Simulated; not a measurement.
# Charge transition levels of Ga started on a Na site in rocksalt NaF

Supercell of 64 atoms (a = 9.260 Å, b = 9.260 Å, c = 9.260 Å, α = 90.00°, β = 90.00°, γ = 90.00°), the single k point (¼, ¼, ¼) without its symmetry partners, the program with PAW and plane waves, without spin–orbit coupling. Each charge state was relaxed with PBEsol; other functionals are single points on PBEsol atoms; where several starts ran, each row takes the lowest. The valence top and gap of the host come from its small cell on a dense mesh, with the band extrema sought between the mesh points, lined up by the mean potential. Energies hold the monopole and alignment terms (assumed dielectric constant 5.1) and put the Fermi level at the host's valence top.

PBEsol (host gap 6.20 eV):

```tsv
charge	energy less that of q = +2 (eV)	moment (μB)	nearest atoms to the placed atom or the middle of the vacant sites (Å)
+2	0.000	0 (no spin)	F 1.92, F 1.92, F 1.92, F 1.92, F 1.92, F 1.92
+1	3.987	1.0	F 2.16, F 2.16, F 2.16, F 2.16, F 2.16, F 2.17
0	7.117	0 (no spin)	F 2.41, F 2.42, F 2.42, F 2.42, F 2.43, F 2.43
```

(1) Where do the PBEsol transition levels lie? A level (q/q′) is [E(q′) − E(q)]/(q − q′).

HSE06 (host gap 8.50 eV):

| charge | energy less that of q = +2 (eV) | moment (μB) | nearest atoms to the placed atom or the middle of the vacant sites (Å) |
| --- | --- | --- | --- |
| +2 | 0.000 | 0 (no spin) | F 1.92, F 1.92, F 1.92, F 1.92, F 1.92, F 1.92 |
| +1 | 5.821 | 1.0 | F 2.16, F 2.16, F 2.16, F 2.16, F 2.16, F 2.17 |
| 0 | 10.492 | 0 (no spin) | F 2.41, F 2.42, F 2.42, F 2.42, F 2.43, F 2.43 |

(2) Where do the HSE06 transition levels lie? A level (q/q′) is [E(q′) − E(q)]/(q − q′).

r²SCAN (host gap 7.15 eV):

```csv
charge,energy less that of q = +2 (eV),moment (μB),nearest atoms to the placed atom or the middle of the vacant sites (Å)
+2,0.000,0 (no spin),"F 1.92, F 1.92, F 1.92, F 1.92, F 1.92, F 1.92"
+1,4.676,1.0,"F 2.16, F 2.16, F 2.16, F 2.16, F 2.16, F 2.17"
0,8.299,0 (no spin),"F 2.41, F 2.42, F 2.42, F 2.42, F 2.43, F 2.43"
```

(3) Where do the r²SCAN transition levels lie? A level (q/q′) is [E(q′) − E(q)]/(q − q′).

(4) By HSE06 the formation energies against the elements at the valence top are -7.19 eV (q = +2), -1.39 eV (q = +1), 3.29 eV (q = 0). Which of these states is stable with the Fermi level 4.25 eV above the valence top?

Each state relaxed from few starts and may have missed a lower structure; the structure can change with the charge, also beyond the atoms listed.

Results:

(1) Among the charges computed, from the valence top: (+2/0) at 3.56 eV. The state +1 is never the lowest among those computed.

(2) Among the charges computed, from the valence top: (+2/0) at 5.25 eV. The state +1 is never the lowest among those computed.

(3) Among the charges computed, from the valence top: (+2/0) at 4.15 eV. The state +1 is never the lowest among those computed.

(4) E(q) + q·E_F gives 1.31 eV (q = +2), 2.86 eV (q = +1), 3.29 eV (q = 0), so q = +2 (charges beyond the list could lie lower).

Ga on the Na site is a deep double donor with negative effective U: in all three functionals, +1 lies above the mix of +2 and neutral. The charges correspond to Ga³⁺, Ga²⁺ and Ga⁺, with the 4s shell empty, singly and doubly filled; the moment of 1.0 μB at +1 fits the 4s¹ configuration. As the shell fills, the shortest Ga–F distances grow from 1.92 Å to 2.16 Å and then to at least 2.41 Å, because the 4s-derived state is antibonding with F 2p and the ion's charge falls. This relaxation probably outweighs the repulsion between the two 4s electrons, in line with the known tendency of Ga(II) to disproportionate.

The (+2/0) level moves up with the gap but stays around its middle. Even the HSE06 gap of 8.50 eV is well below the measured one, probably because its exchange is screened too strongly for so weakly polarisable a fluoride, so the depth below the conduction band remains uncertain. Whether Ga³⁺ would bind the sodium vacancies that could compensate it isn't shown.

Wall times: r2SCAN single point (9 runs), 0.5 to 41 s each on 2 to 8 threads, plus one NVIDIA GB200 or GB300 GPU for 4 of the runs; PBEsol relaxation (3 runs, 64 atoms), 3.9 to 4.1 s each on one NVIDIA GB200 GPU, with 8 threads; PBEsol single point (6 runs), 0.2 to 20 s each on 2 to 8 threads, plus one NVIDIA GB300 GPU for one of the runs; HSE06 single point (9 runs), 4.3 s to 4 min each on 2 to 8 threads, plus one NVIDIA GB200 or GB300 GPU for 4 of the runs. They ran on 2 to 8 threads of Arm Neoverse V2 (where recorded), plus one NVIDIA GB200 or GB300 GPU for 12 of the runs. This isn't a like-for-like benchmark. Some machines were shared, and the program was a development build.
